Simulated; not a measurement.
Relaxed sheet of SnS2 (a trial structure of the 1H type):

```xyz
3
Lattice="3.5814 0.0000 0.0000 -1.7907 3.1015 0.0000 0.0000 0.0000 32.0000" Properties=species:S:1:pos:R:3 pbc="T T F"
Sn    0.0000    0.0000   16.0000
S     0.0000    2.0677   17.6141
S     0.0000    2.0677   14.3859
```

All numbers below come from DFT PBE+D3(BJ), scalar-relativistic, plane waves, PAW. Plane waves to 420 eV, a k mesh through Γ of 12×12×1 on the computed 3-atom cell and Gaussian smearing (0.02 eV); no spin polarisation. No periodic images along c.

Atoms relax at each strain; stress is positive in compression. Unstrained: gap 0.78 eV, thickness 3.228 Å.

Q: Which strain in the plane gives ΔE (meV/cell) = 13.6, σxx (N/m) = 2.00, σyy (N/m) = 0.47?

A: Strain along x (y held) of -2 %. Stress that grows in proportion gives ΔE = ½σεA, with A = 11.11 Å² unstrained, so ε is about -2.0 %; positive stress means squeezing. The gap is then 0.66 eV.

Gaps are read on the k points sampled, so a band crossing between them can be missed.

Wall time of the runs with 3 atoms in the input, where recorded: PBE+D3(BJ) cell relaxation, 3.4 min; PBE+D3(BJ) relaxation (3 runs), 5.1 to 5.9 min each. They ran on one thread of Intel Xeon at 2.5 GHz (Skylake/Cascade Lake). This isn't a like-for-like benchmark. The hosts were shared, so the times are rough. The program was a development build.
